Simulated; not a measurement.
A crystal relaxed with r2SCAN has space group P-4m2 (No. 115) and a = 3.997 Å, c = 11.283 Å.

```
atom  site       x       y       z
   P    2e  0.0000  0.0000  0.2350
  Xx    2g  0.0000  0.5000  0.1174
   P    1b  0.5000  0.5000  0.0000
  Xx    2g  0.0000  0.5000  0.6470
  Sb    1c  0.5000  0.5000  0.5000
```

The r2SCAN gap is indirect, 0.98 eV (X to M), below the direct gap of 1.19 eV at Γ. With HSE06 the valence top lies at X and the conduction bottom at M, 1.30 eV higher; the smallest vertical gap, at Γ, is 1.51 eV. With PBE the valence top lies at X and the conduction bottom at M, 0.72 eV higher; the smallest vertical gap, at Γ, is 0.90 eV. Meshes: r2SCAN 6×6×2, HSE06 4×4×2, PBE 6×6×2. r2SCAN's ε∞ is 8.1 along x and y, 8.2 along z.

Task: Which element is Xx?
A. B
B. Al
C. In
D. Ga

Result: B. Xx is Al: Al4SbP3, ordered on the zincblende lattice (P-4m2) with 8 atoms a cell. P has 4 Al at 2.40 Å; Al has 4 P at 2.40 Å; Al has 2 P at 2.40 Å and 2 Sb at 2.60 Å; Sb has 4 Al at 2.60 Å.

No spin polarisation and no zero-point or thermal motion; the cell was built from a prototype and may be hypothetical.

Spin-orbit coupling is left out, which matters wherever the heavy atoms make up the band edges.

The meshes of the hybrids are coarse, so their gaps aren't converged to the digits shown.

Run times: 7 timed runs behind this (inputs of 8 atoms) needed 7.3 s to 2 min of wall time each (median 22 s), on 4 threads of Arm Neoverse V1. Among them: r2SCAN single point, 7.3 s; PBE band structure, 9.1 s; PBE relaxation, 17 s; r2SCAN relaxation, 22 s; HSE06 single point, 71 s. Each time covers all that its run computed. The hosts were shared, so the times are rough. The program was a development build.
